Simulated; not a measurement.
BeTe single point

The input, for the program (plane waves, PAW):

```yaml
crystal:
  lattice:
    - [0.0, 2.798014, 2.798014]
    - [2.798014, 0.0, 2.798014]
    - [2.798014, 2.798014, 0.0]
  atoms:
    - { symbol: Be, position: [0.0, 0.0, 0.0] }
    - { symbol: Te, position: [0.5, 0.5, 0.5] }
  symmetry: { tolerance: 0.0003 }
kpoints:
  mp_grid: { grid: [10, 10, 10], shift: [0, 0, 0] }
  band_path:
    path:
      - [0.0, 0.0, 0.0]
      - [0.5, 0.0, 0.5]
      - [0.625, 0.25, 0.625]
      - [0.375, 0.375, 0.75]
      - [0.0, 0.0, 0.0]
      - [0.5, 0.5, 0.5]
      - [0.5, 0.25, 0.75]
      - [0.5, 0.0, 0.5]
    npoints: 8
magnetization:
  spin_polarized: false
scf:
  occupations: { method: fermi_dirac }
  lower_state_search: "off"
  max_iter: 200
hamiltonian:
  pseudopotentials: { kind: paw }
  xc: r2scan
basis:
  ecutwfc: 500
  fft_grid_basis: typed
output:
  forces: true
  stress: true
  eigenvalues: true
  bader: true
  populations: true
  elf: true
  write_potential: true
  volumetric_format: npy
  dos:
    e_range: [-12, 8]
    de: 0.05
    projected: { site_lists: { Be: [Be], Te: [Te] } }
checkpoint:
  read: saved_state
```

The run starts from an earlier solution of this cell. 

Output (shortened):

```
Pseudopotentials: kind: paw
Pseudopotential: Be, paw, valence charge 2, recommended cutoff 500 eV (meta_gga), Be.paw
Pseudopotential: Te, paw, valence charge 16, recommended cutoff 500 eV (meta_gga), Te.paw
Functional definition: r2SCAN
  exchange = r2scan_x(k0 = k0, k1 = k1, a1 = a1)
  correlation = r2scan_c
Crystal: 2 atoms, lattice volume = 43.811 Å³
Basis set: ecut = 500 eV, 1139 PW (Γ), exchange–correlation on 120×120×120 points (64 copies of the dense FFT grid, shifted against one another)
Bands: 13, of which v1, the nominal top of the filled ones, is band 9 counted from 1 (8 counted from 0)
Symmetry: 48 space group operations
Space group: Fm-3m (ITA 225), of the structure as read, at distance tolerance 1.1e-3 Å
k-points: 47 of 1000
Initial density: read from a saved state, or passed on in memory by an earlier SCF of this step, an earlier step, the calling program or the single point that the run made first
Functional: x = r2scan, c = r2scan; τ floored in thin density (d = 2e-4 eV/Å³)
SCF iter   1: F=-7087.8073 eV  Δρ=5.52e-4  dr2=2.51e-4  dr2_τ=1.32e-4
SCF iter   2: F=-7087.8074 eV  Δρ=3.31e-4  dr2=9.01e-5  dr2_τ=3.47e-6
SCF iter   3: F=-7087.8074 eV  Δρ=5.23e-5  dr2=1.25e-6  dr2_τ=1.42e-7
SCF iter   4: F=-7087.8074 eV  Δρ=1.81e-5  dr2=8.20e-8  dr2_τ=9.03e-9
Free energy (F): -7087.8074 eV
Harris-Foulkes:  -7087.8074 eV  (|F-HF|=2.51e-7)
Internal energy: -7087.7907 eV  (E = F + TS)
E sigma→0 (E₀):  -7087.7991 eV
Entropy (-TS):   -0.0168 eV (-8.377 meV/atom)
Fermi energy:    8.0394 eV
--- Per-component energies (eV) ---
  E_band       = -269.3805
  E_kinetic    = 195.2898
  E_local      = -1306.6078  (includes V_loc(G=0)·N_el)
  E_nonlocal   = -306.4710
  E_hartree    = 832.5231
  E_xc         = -131.8127
  E_vxc        = -130.9211  (∫ρ·V_xc dr)
  E_paw        = -4747.5499  (= ΣΔE_a)
  E_vpaw       = -393.3125  (= ΣTr[D̂ρ^β])
  E_aug_tail   =  0.0000  (compensation charges beyond the density's cutoff)
  E_vtau       = 7.5995  (kinetic-family band-sum trace: ∫τ·v_τ [+ j·A + Jᵃ·Aᵃ] dr)
  E_ewald      = -1623.4349
  E_core_change = 0.2728  (= ΣΔE_core)
  E_smearing   = -0.0168  (= −TS)
--- Stress (GPa, compression-positive) ---
       -6.5062       0.0000       0.0000
        0.0000      -6.5062       0.0000
        0.0000       0.0000      -6.5062
  P = ⅓ Tr σ = -6.5062 GPa (-65.062 kbar)
--- Bader charges: 2 sites ---
  site symbol  charge [e]  shift [e]
     0     Be      1.3411     0.0021
     1     Te     -1.3411     0.0021
```

Absolute energies hang on the potentials; compare differences alone.

Origin: a known structure type with other elements, at an estimated volume, so it need not be a known compound.

Cost: the run behind this (2 atoms in its input) took 12 s of wall time on one thread (processor not recorded). The program was a development build.
